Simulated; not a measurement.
Computed with DFT PBE, scalar-relativistic, plane waves, PAW. All cells share a 420 eV cutoff and Γ-centred k meshes spaced at most about 0.3 Å⁻¹ (about 0.25 or finer for metals, 2π included). No spin polarisation.

Each guess is relaxed in cell and atoms at zero pressure, on a coarse mesh first where it starts far from rest and then on a converged one. The steps can't lower the symmetry of the start, but it can rise. Energies are static (0 K, no zero-point motion).

Two unrelaxed guesses for Be3B2Cl3:

Guess 1.

Space group P6/mmm (No. 191). a = 5.776 Å, b = 5.776 Å, c = 4.709 Å, α = 90.00°, β = 90.00°, γ = 120.00°
```tsv
atom	site	symmetry	x	y	z
Be	3g	mmm	0.5000	0.0000	0.5000
B	2c	-6m2	0.3333	0.6667	0.0000
Cl	3f	mmm	0.5000	0.0000	0.0000
```

Guess 2.

Space group P4/mmm (No. 123). a = 4.263 Å, b = 4.263 Å, c = 6.651 Å, α = 90.00°, β = 90.00°, γ = 90.00°
| atom | site | symmetry | x | y | z |
| --- | --- | --- | --- | --- | --- |
| Be | 1c | 4/mmm | 0.5000 | 0.5000 | 0.0000 |
| Be | 1b | 4/mmm | 0.0000 | 0.0000 | 0.5000 |
| Be | 1d | 4/mmm | 0.5000 | 0.5000 | 0.5000 |
| B | 2e | mmm. | 0.5000 | 0.0000 | 0.5000 |
| Cl | 2h | 4mm | 0.5000 | 0.5000 | 0.2675 |
| Cl | 1a | 4/mmm | 0.0000 | 0.0000 | 0.0000 |

Problem. Where do they end, and which end is lower?

Solution. Guess 2 ends lower, by 1.36 eV/atom. Guess 1: P6/mmm at 17.0 Å³/atom → P6/mmm at 23.4 Å³/atom; Guess 2: P4/mmm at 15.1 Å³/atom → P4/mmm at 15.9 Å³/atom. The shortest distance is 1.91 Å (B–Cl) in the end of guess 1 and 1.88 Å (Be–B) in the end of guess 2. End of guess 1. Conventional cell: a = 6.628 Å, c = 4.925 Å. Around Be lie 2 Cl at 2.46 Å; around B lie 3 Cl at 1.91 Å; Cl is surrounded by 2 B at 1.91 Å and 2 Be at 2.46 Å. End of guess 2. Conventional cell: a = 3.756 Å, c = 9.032 Å. Around Be on its first site lie 2 Cl at 1.99 Å and 4 Cl at 2.66 Å; B has 4 Be at 1.88 Å; Cl on a site of symmetry 4mm has 1 Be at 1.99 Å; 3 more sites not described.

Ends held by symmetry can be saddle points. Even the lowest of the cells shown lies +0.24 eV/atom against the elements. In P4/mmm, P6/mmm an odd number of electrons in the primitive cell allows no gap without spin; a larger cell or a magnetic state could open one. Some candidate types were left out of the draw beforehand, so a known form may be missing.
